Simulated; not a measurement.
Computed with DFT PBE, scalar-relativistic, plane waves, PAW. All cells share a 420 eV cutoff and Γ-centred k meshes spaced at most about 0.3 Å⁻¹ (about 0.25 or finer for metals, 2π included). No spin polarisation.

These are static total energies at zero pressure.

Two forms of Mg3GeN were relaxed alike.

A.

```cif
data_structure
_symmetry_space_group_name_H-M 'P6/mmm'
_symmetry_Int_Tables_number 191
_cell_length_a 5.6353
_cell_length_b 5.6353
_cell_length_c 3.9148
_cell_angle_alpha 90.000
_cell_angle_beta 90.000
_cell_angle_gamma 120.000
_cell_volume 107.67
loop_
_atom_site_label
_atom_site_type_symbol
_atom_site_symmetry_multiplicity
_atom_site_Wyckoff_symbol
_atom_site_fract_x
_atom_site_fract_y
_atom_site_fract_z
_atom_site_occupancy
Mg1 Mg 3 g 0.50000 0.00000 0.50000 1
Ge1 Ge 1 a 0.00000 0.00000 0.00000 1
N1 N 1 b 0.00000 0.00000 0.50000 1
```

B.

```cif
data_structure
_symmetry_space_group_name_H-M 'P6/mmm'
_symmetry_Int_Tables_number 191
_cell_length_a 5.9122
_cell_length_b 5.9122
_cell_length_c 3.7852
_cell_angle_alpha 90.000
_cell_angle_beta 90.000
_cell_angle_gamma 120.000
_cell_volume 114.58
loop_
_atom_site_label
_atom_site_type_symbol
_atom_site_symmetry_multiplicity
_atom_site_Wyckoff_symbol
_atom_site_fract_x
_atom_site_fract_y
_atom_site_fract_z
_atom_site_occupancy
Mg1 Mg 3 f 0.50000 0.00000 0.00000 1
Ge1 Ge 1 a 0.00000 0.00000 0.00000 1
N1 N 1 b 0.00000 0.00000 0.50000 1
```

Question: Which arrangement of the elements on these sites is preferred, and by what margin?

Answer: A is lower, by 92 meV/atom. The two share one framework of sites and differ in which element sits where. A has space group P6/mmm (No. 191), 21.5 Å³/atom and no gap on its mesh; B has space group P6/mmm (No. 191), 22.9 Å³/atom and no gap. The shortest distance is 1.96 Å (Ge–N) in A and 1.89 Å (Ge–N) in B. The denser one is the lower, and pressure would at first widen the difference. Even the lower one lies +0.54 eV/atom against the reference forms of the elements (uncorrected), so neither is stable at this level. In A, Mg is surrounded by 4 Mg at 2.82 Å and 2 N at 2.82 Å; Ge has 2 N at 1.96 Å; around N lie 2 Ge at 1.96 Å and 6 Mg at 2.82 Å. In B, Mg is surrounded by 4 Mg at 2.96 Å, 2 Ge at 2.96 Å, 4 N at 3.51 Å and 2 Mg at 3.79 Å; Ge has 2 N at 1.89 Å and 6 Mg at 2.96 Å; N has 2 Ge at 1.89 Å and 12 Mg at 3.51 Å. Both come from invented guesses. The lowest form computed isn't among them: it has the antiperovskite type, space group Pm-3m (No. 221), 15.6 Å³/atom and lies 0.96 eV/atom below the best shown.
